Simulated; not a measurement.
Input

```yaml
crystal:
  lattice:
    - [-2.4185932053, 2.4185932053, 1.3205518901]
    - [2.4185932053, -2.4185932053, 1.3205518901]
    - [2.4185932053, 2.4185932053, -1.3205518901]
  atoms:
    - { symbol: Pd, position: [0.0, 0.0, 0.0] }
    - { symbol: Pd, position: [0.75, 0.25, 0.5] }
hamiltonian:
  xc: rpbe
  pseudopotentials:
    kind: paw
    paw:
      Pd: "pseudopotentials/Pd.paw"
basis:
  ecutwfc: 420
  fft_grid_basis: typed
kpoints:
  mp_grid: { grid: [13, 13, 9], shift: [0, 0, 0] }
magnetization:
  spin_polarized: false
scf:
  occupations: { method: fermi_dirac, width: 0.1 }
relax:
  max_steps: 60
  f_tol: 0.01
  cell: {}
```

Output

```
Warning: crystal.symmetry: narrowed to the stabiliser of the k-point mesh — unitary ops 16 → 4; excluded 12 operations that carry a point of the 13×13×9 mesh (shift [0, 0, 0]) off the mesh (the run samples exactly the mesh kpoints.mp_grid names, as under crystal.symmetry.detect: false, and its converged state has the mesh's symmetry, not the crystal's; ε∞, the Born charges and the force constants of a linear response (`dielectric:` by the response, `phonons.method: dfpt`) are averaged over those of the crystal's operations that the state keeps within a tolerance, where `mesh_tensors`, `unaveraged_element` or `gamma_mean_max_change_ev_ang2` stands beside them; a row that `dielectric.field_direction` solves alone is averaged likewise, with nothing beside; a Γ-centred mesh of equal divisions is mapped onto itself by every operation and keeps the whole group, as does a half-shifted one under kpoints.further_shifts: images)
Engine: dft, x86_64-unknown-linux-gnu
Pseudopotentials: kind: paw
Pseudopotential: Pd, paw, valence charge 18, recommended cutoff 420 eV (normal) 
Functional definition: RPBE
  parameter kappa = 0.804
  parameter beta = 0.06672455060314922
  exchange = rpbe_x(kappa = kappa, mu = beta*pi^2/3)
  correlation = pbe_c(beta = beta)
Crystal: 2 atoms, lattice volume = 30.899 Å³
Basis set: ecut = 420 eV, 601 PW (Γ), exchange–correlation on 50×50×50 points (8 copies of the dense FFT grid, shifted against one another)
Bands: 22, of which v1, the nominal top of the filled ones, is band 18 counted from 1 (17 counted from 0)
Symmetry: 4 space group operations
k-points: 413 of 1521
Non-local potential: Pd, projectors of the file, l = 0: 2, l = 1: 2, l = 2: 2, l = 3: 1
PAW form: soft (Blöchl's): semilocal exchange-correlation on the pseudo side does not see the compensation charge
PAW frozen core: Pd, regenerated for the run's functional, and the local potential with it (the file was generated under x = pbe(κ = 0.804, μ = 0.2195149727645171), c = pbe(β = 0.06672455060314922))
PAW one-centre angular grid: Pd, 590 points (default); XC on 64 Gauss nodes
Initial density: superposition of atomic densities (neutral atoms: chi_scale 0, normalization atom), corrected by the library's trained network
Initial wavefunctions: pseudopotential atomic-orbital guess
Functional: x = rpbe, c = pbe(β = 0.06672455060314922)
SCF iter   1: F=—  HF=-13960.324204 eV  |F-HF|=—  |Δ(HF+E_count)|=         —  Δρ=9.29e-3  dr2=1.73e-2  ethr=1.77e-3  ⟨swp⟩=5.0  Hψ=41225  notcnv=0
SCF iter   2: F=—  HF=-13960.321284 eV  |F-HF|=—  |Δ(HF+E_count)|=   2.92e-3  Δρ=4.47e-3  dr2=3.58e-3  ethr=4.81e-5  ⟨swp⟩=1.1  Hψ=12559  notcnv=0
SCF iter   3: F=—  HF=-13960.320704 eV  |F-HF|=—  |Δ(HF+E_count)|=   5.80e-4  Δρ=8.15e-4  dr2=1.58e-4  ethr=9.95e-6  ⟨swp⟩=2.5  Hψ=12525  notcnv=0
SCF iter   4: F=—  HF=-13960.320696 eV  |F-HF|=—  |Δ(HF+E_count)|=   8.17e-6  Δρ=1.96e-4  dr2=6.81e-6  ethr=4.38e-7  ⟨swp⟩=2.5  Hψ=12749  notcnv=0
SCF iter   5: F=—  HF=-13960.320695 eV  |F-HF|=—  |Δ(HF+E_count)|=   2.00e-7  Δρ=3.48e-5  dr2=2.62e-7  ethr=1.89e-8  ⟨swp⟩=2.3  Hψ=13007  notcnv=0
SCF iter   6: F=-13960.320696 eV  HF=-13960.320696 eV  |F-HF|=6.20e-9  |Δ(HF+E_count)|=   1.86e-7  Δρ=6.44e-6  dr2=7.30e-9  ethr=2.78e-10  ⟨swp⟩=4.0  Hψ=30049  notcnv=0
SCF 1 converged in 6 iterations: F = -13960.320696 eV  dr2 = 7.30e-9
relax step   1: F+E_penalty+E_count = -13960.32069563 eV  Δ(F+E_penalty+E_count) = +0.000e0 eV  max|allowed force component| = 1.423e-4 eV/Å  Δτ_max = 0.0000 Å  P = +20.348 GPa  Ω = 30.899 Å³  (6 SCF iters, dr2 threshold 1.00e-7 eV, accepted)
...
iter 3 did not close the SCF: its close was put off for the readings that it lacked (scf_convergence_deferred on its scf_iter line)
SCF iter   3: F=-13960.928839 eV  HF=-13960.928839 eV  |F-HF|=1.02e-10  |Δ(HF+E_count)|=   1.75e-6  Δρ=3.85e-7  dr2=1.28e-11  ethr=1.88e-11  ⟨swp⟩=1.9  Hψ=10048  notcnv=0
iter 4 did not close the SCF: its close was put off for the readings that it lacked (scf_convergence_deferred on its scf_iter line)
SCF iter   4: F=-13960.928839 eV  HF=-13960.928839 eV  |F-HF|=5.46e-12  |Δ(HF+E_count)|=  9.64e-11  Δρ=1.22e-7  dr2=2.52e-12  ethr=1.00e-12  ⟨swp⟩=1.0  Hψ=9086  notcnv=0
iter 5 did not close the SCF: its close was put off for the readings that it lacked (scf_convergence_deferred on its scf_iter line)
SCF iter   5: F=-13960.928839 eV  HF=-13960.928839 eV  |F-HF|=3.64e-12  |Δ(HF+E_count)|=  5.46e-12  Δρ=3.06e-8  dr2=3.74e-13  ethr=1.00e-12  ⟨swp⟩=1.0  Hψ=9086  notcnv=0
iter 6 did not close the SCF: its close was put off for the readings that it lacked (scf_convergence_deferred on its scf_iter line)
SCF iter   6: F=-13960.928839 eV  HF=-13960.928839 eV  |F-HF|=3.64e-12  |Δ(HF+E_count)|=  1.82e-12  Δρ=1.18e-8  dr2=3.38e-14  ethr=1.00e-12  ⟨swp⟩=1.0  Hψ=9086  notcnv=0
SCF iter   7: F=-13960.928839 eV  HF=-13960.928839 eV  |F-HF|=1.82e-12  |Δ(HF+E_count)|=    0.00e0  Δρ=2.61e-9  dr2=2.42e-15  ethr=1.00e-12  ⟨swp⟩=2.1  Hψ=27401  notcnv=0
SCF 27 converged in 7 iterations: F = -13960.928839 eV  dr2 = 2.42e-15
relax step  27: F+E_penalty+E_count = -13960.92883869 eV  Δ(F+E_penalty+E_count) = -5.276e-6 eV  max|allowed force component| = 2.097e-4 eV/Å  Δτ_max = 0.0000 Å  P = -0.027 GPa  Ω = 33.180 Å³  stress off target by 3.61e-2 GPa  SCF on the basis re-selected at this cell (its energy is not comparable with the rows above)  (7 SCF iters)
basis re-selected at this cell: Δ(F+E_penalty+E_count) = -5.276e-6 eV, ΔP = -0.001 GPa vs the last step (what re-selecting the basis moved, of the pressure what is left beyond the Pulay correction that the steps carried, after the strain that the cell walked since its last selection, with what the two solves' SCF thresholds leave and, on support functions, any second-order correction that the steps lacked; it is no measure of the basis error at this ecutwfc). This SCF's stress stands 3.61e-2 GPa from its target on what of the cell is left free (relax.cell.stress_tol is 5.00e-2 GPa) and its largest allowed force component is 2.10e-4 eV/Å (relax.f_tol is 1.00e-2 eV/Å): within both
SCF converged after 7 iterations
Free energy (F): -13960.928839 eV
Harris-Foulkes:  -13960.928839 eV  (|F-HF|=1.82e-12)
Internal energy: -13960.817794 eV  (E = F + TS)
E sigma→0 (E₀):  -13960.873316 eV
Entropy (-TS):   -0.111045 eV (-55.523 meV/atom)
Fermi energy:    17.080326 eV
--- Per-component energies (eV) ---
  E_band       = -362.189414
  E_kinetic    = 1026.050203
  E_local      = -3909.544466  (includes V_loc(G=0)·N_el)
  E_nonlocal   = 433.237954
  E_hartree    = 1583.935766
  E_xc         = -336.564659
  E_vxc        = -421.408733  (∫ρ·V_xc dr)
  E_paw        = -7516.113907  (= ΣΔE_a)
  E_vpaw       = -658.396339  (= ΣTr[D̂ρ^β])
  E_aug_tail   = 0.000436  (compensation charges beyond the density's cutoff)
  E_ewald      = -5241.601439
  E_core_change = -0.217683  (= ΣΔE_core)
  E_smearing   = -0.111045  (= −TS)
  E_closure    = 0.000000  (closes the sum)
  Σ components = -13960.928839   (vs F -13960.928839, Δ=0.00e0)
--- Forces (eV/Å), atoms counted from 1 ---
  atom   1  Pd     0.00020966    -0.00020966    -0.00000000
  atom   2  Pd    -0.00020966     0.00020966     0.00000000
  max |Σ_I F_I| component: 0.00e0 eV/Å
--- Stress (GPa, compression-positive) ---
       -0.029357       0.006743      -0.000050
        0.006743      -0.029357      -0.000050
       -0.000050      -0.000050      -0.022612
  P = ⅓ Tr σ = -0.0271 GPa (-0.271 kbar)
--- Relaxed structure (24 steps of the walk, 22 accepted, 3 SCFs on fresh bases) ---
  F+E_penalty+E_count = -13960.92883869 eV   max|allowed force component| = 2.097e-4 eV/Å   (the final SCF, on the basis selected at the relaxed cell)
  cell:  # Å, volume = 33.1801 Å³
    - [-2.930419072964415, 3.338399157719398, 1.3300506341969327]
    - [3.338399157719398, -2.930419072964415, 1.3300506341969327]
    - [1.9003419058372084, 1.9003419058372084, -0.5828343617554176]
  atoms:
    - { symbol: Pd, position: [0.008166658372215321, -0.008166658372215321, 0.0] }
    - { symbol: Pd, position: [0.7418333416277847, 0.2581666583722155, 0.5000000000000001] }
```

Launched by

```sh
dft run input.yaml --threads 2 --pin off --max-ram 5120MiB --backend cpu --events-out ev --progress --plain --runs-dir out
```

On 2 threads of AMD EPYC 7R43 64-Core Processor (Zen 3) (shared host) this took about 240 s of wall time and 470 s of CPU time.
